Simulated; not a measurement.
All numbers below come from DFT PBE, scalar-relativistic, plane waves, PAW. Settings: cutoff 420 eV, Γ-centred meshes spaced at most about 0.3 Å⁻¹, and about 0.25 Å⁻¹ or finer for metals (2π included), Gaussian smearing. Spin is collinear.

Temperature and zero-point effects are left out.

Compare these two cells of VSb3O, each relaxed at this level.

A. (parallel moments up to 0.2 μB)

```xyz
5
Lattice="4.9675 0.0000 0.0000 0.0000 4.9675 0.0000 0.0000 0.0000 4.9675" Properties=species:S:1:pos:R:3 pbc="T T T"
V     2.4838    2.4838    2.4838
Sb    2.4838    2.4838    0.0000
Sb    2.4838    0.0000    2.4838
Sb    0.0000    2.4838    2.4838
O     0.0000    0.0000    0.0000
```

B. (parallel moments up to 2.8 μB)

```xyz
5
Lattice="4.7201 0.0000 0.0000 0.0000 4.7201 0.0000 0.0000 0.0000 4.7201" Properties=species:S:1:pos:R:3 pbc="T T T"
V     0.0000    0.0000    0.0000
Sb    2.3600    2.3600    0.0000
Sb    2.3600    0.0000    2.3600
Sb    0.0000    2.3600    2.3600
O     2.3600    2.3600    2.3600
```

Question: Which arrangement of the elements on these sites is preferred, and by what margin?

Answer: B is lower, by 0.32 eV/atom. The two share one framework of sites and differ in which element sits where. A has the antiperovskite type, space group Pm-3m (No. 221), 24.5 Å³/atom and no gap on its mesh; B has the antiperovskite type, space group Pm-3m (No. 221), 21.0 Å³/atom and no gap. Counting Sb or V atoms around O (for each partner element, those within 1.25 times its shortest distance or 1.15 times the sum of covalent radii, where it is the nearest in units of that sum or under 1.3; the shortest distance is added where it is long for a bond), A has O 12 from 3.5 Å and B has O 6. The denser one is the lower, and pressure would at first widen the difference. Even the lower one lies +0.15 eV/atom against the reference forms of the elements (uncorrected), a margin that errors in the energy of the gaseous reference can exceed. Both come from invented guesses. The lowest form computed isn't among them: it has space group P-6m2 (No. 187), 21.7 Å³/atom and lies 153 meV/atom below the best shown.

These runs have no spin–orbit coupling, which can matter for Sb. No Hubbard U is applied to the 3d shell of V. The magnetic state reached may not be the lowest.
